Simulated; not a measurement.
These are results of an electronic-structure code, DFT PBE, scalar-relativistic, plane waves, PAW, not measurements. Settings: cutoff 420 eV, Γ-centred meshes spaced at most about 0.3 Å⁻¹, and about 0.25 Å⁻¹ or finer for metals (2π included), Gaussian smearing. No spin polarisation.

All energies are static (0 K, no zero-point motion).

**Question.** Order these relaxed structures of Ta2TiSi3 by energy, lowest first, with the energy over the lowest of them.
A.

```xyz
6
Lattice="3.5120 0.0000 0.0000 0.0000 3.5120 0.0000 0.0000 0.0000 7.4054" Properties=species:S:1:pos:R:3 pbc="T T T"
Ti    0.0000    0.0000    0.0000
Ta    0.0000    1.7560    4.6100
Ta    1.7560    0.0000    2.7954
Si    0.0000    1.7560    1.9389
Si    1.7560    0.0000    5.4666
Si    1.7560    1.7560    0.0000
```

B.

```xyz
6
Lattice="5.1727 0.0000 0.0000 -2.5864 4.4797 0.0000 0.0000 0.0000 4.3048" Properties=species:S:1:pos:R:3 pbc="T T T"
Ti    0.0000    0.0000    0.0000
Ta    2.5864    1.4932    0.0000
Ta    0.0000    2.9865    0.0000
Si    2.5864    0.0000    2.1524
Si   -1.2932    2.2399    2.1524
Si    1.2932    2.2399    2.1524
```

**Answer.** A (0 meV/atom), B (381 meV/atom). Forms: A P-4m2; B P6/mmm. Counting Si atoms around Ta and Ti (those within 1.25 times the shortest such distance or 1.15 times the sum of covalent radii, 1.27 where that leaves under three; the shortest distance is added where it exceeds 1.18 times the sum of covalent radii): A has Ta 5, Ti 8; B has Ta 6, Ti 12 from 3.4 Å. Both come from invented guesses. Shaken at random and relaxed again, A came back.

These runs have no spin–orbit coupling, which can matter for Ta. Cells without such a test can be saddle points. Some candidate types were left out of the draw beforehand, so a known form may be missing.
